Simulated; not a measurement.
The elements of this relaxed trial crystal are hidden behind letters.

```
lattice vectors (Å)
   5.5195   -3.1917    0.0000
   5.5195    3.1917    0.0000
   0.0000    0.0000    5.9728
fractional positions
X 0.4855 0.1684 0.5045
X 0.8316 0.5145 0.5045
X 0.5145 0.8316 0.0045
X 0.1684 0.4855 0.0045
Z 0.1784 0.8216 0.4993
Z 0.8216 0.1784 0.9993
Q 0.5486 0.8365 0.3612
Q 0.1635 0.4514 0.3612
Q 0.7835 0.2165 0.4242
Q 0.4514 0.1635 0.8612
Q 0.8365 0.5486 0.8612
Q 0.2165 0.7835 0.9242
```

Computed with an electronic-structure code, DFT PBE, scalar-relativistic, plane waves, PAW. Cutoff 420 eV, Γ-centred 4×4×4 mesh (12-atom cell), Gaussian smearing of 0.02 eV, no spin polarisation.

* Space group: Cmc2_1 (No. 36)
* Conventional cell: a = 11.039 Å, b = 6.383 Å, c = 5.973 Å
* Volume per atom: 17.54 Å³
* Density: 3.58 g/cm³
* Formation energy: −0.900 eV/atom
* Gap on the 4×4×4 mesh of the 12-atom cell: 3.08 eV

Energies are uncorrected and count from the elements' standard states at the same level.

Task: X is an s-block element of period 2, Z is a d-block element of period 5 and Q is a p-block element of period 3. Which elements are they?

Result: X = Be, Z = Cd, Q = S, so the formula is Be2CdS3. Density times volume gives a mean mass of 3.58 × 17.54/1.6605 = 37.8 u per atom, and this set has 37.8 u. Around Be lie 4 S at 2.12–2.14 Å; Cd is surrounded by 4 S at 2.55–2.56 Å; around S on a site of symmetry 1 lie 3 Be at 2.12–2.14 Å and 1 Cd at 2.55 Å; 1 more site not described. Other sets within the hints have nearly the same mass, so mass alone doesn't settle it; this one was computed.

Kohn–Sham gaps at this level usually fall short of measured ones. A later test with randomly moved atoms came back to the same energy, though modes that don't fit the test's cell weren't probed.

Run times: of two of the runs behind this (PBE cell relaxation; inputs of 12 atoms), the shorter took 32 s of wall time and the longer 81 s, on one thread of Arm Neoverse V1. Launch command: `dft run input.yaml --threads 1 --pin off --max-ram 2560MiB --backend cpu --events-out ev --progress --plain --runs-dir out`. The hosts were shared with other jobs. The program was a development build.
